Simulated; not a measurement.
Theory: DFT PBE, scalar-relativistic, plane waves, PAW. All cells share a 420 eV cutoff and Γ-centred k meshes spaced at most about 0.3 Å⁻¹ (2π included). No spin polarisation in the final relaxations.

All energies are static (0 K, no zero-point motion).

Two relaxed structures of LuCl3:

A. Space group Fm-3m (No. 225), cubic, a = 6.861 Å. Lu is surrounded by 8 Cl at 2.97 Å and 6 Cl at 3.43 Å; Cl on a site of symmetry -43m is surrounded by 4 Cl at 2.97 Å, 4 Lu at 2.97 Å and 6 Cl at 3.43 Å; around Cl on a site of symmetry m-3m lie 8 Cl at 2.97 Å and 6 Lu at 3.43 Å.

B. Space group Im-3m (No. 229), cubic, a = 5.819 Å. Lu has 6 Cl at 2.91 Å; around Cl lie 2 Lu at 2.91 Å and 4 Cl at 2.91 Å.

Question: Which form is favoured at zero pressure, and by what margin per atom?

Answer: A is lower, by 0.36 eV/atom. A has the BiF3 (D0_3) type, space group Fm-3m (No. 225), 20.2 Å³/atom and a gap of 2.42 eV on its mesh; B has space group Im-3m (No. 229), 24.6 Å³/atom and a gap of 0.76 eV. Counting Cl atoms around Lu (those within 1.25 times the shortest such distance or 1.15 times the sum of covalent radii; a plus sign parts nearer from farther groups), A has Lu 8+6 and B has Lu 6. The denser one is the lower, and pressure would at first widen the difference. Both come from invented guesses.

Kohn–Sham gaps at this level usually fall short of measured ones. Cells relaxed within their symmetry can be saddle points.

Of two of the runs behind this (PBE cell relaxation; inputs of 4 atoms), the shorter took 19 s of wall time and the longer 23 s, on one thread of Arm Neoverse V1. Launch command: `dft run input.yaml --threads 1 --pin off --max-ram 2048MiB --backend cpu --events-out ev --progress --plain --runs-dir out`. The hosts were shared, so the times are rough. The program was a development build.
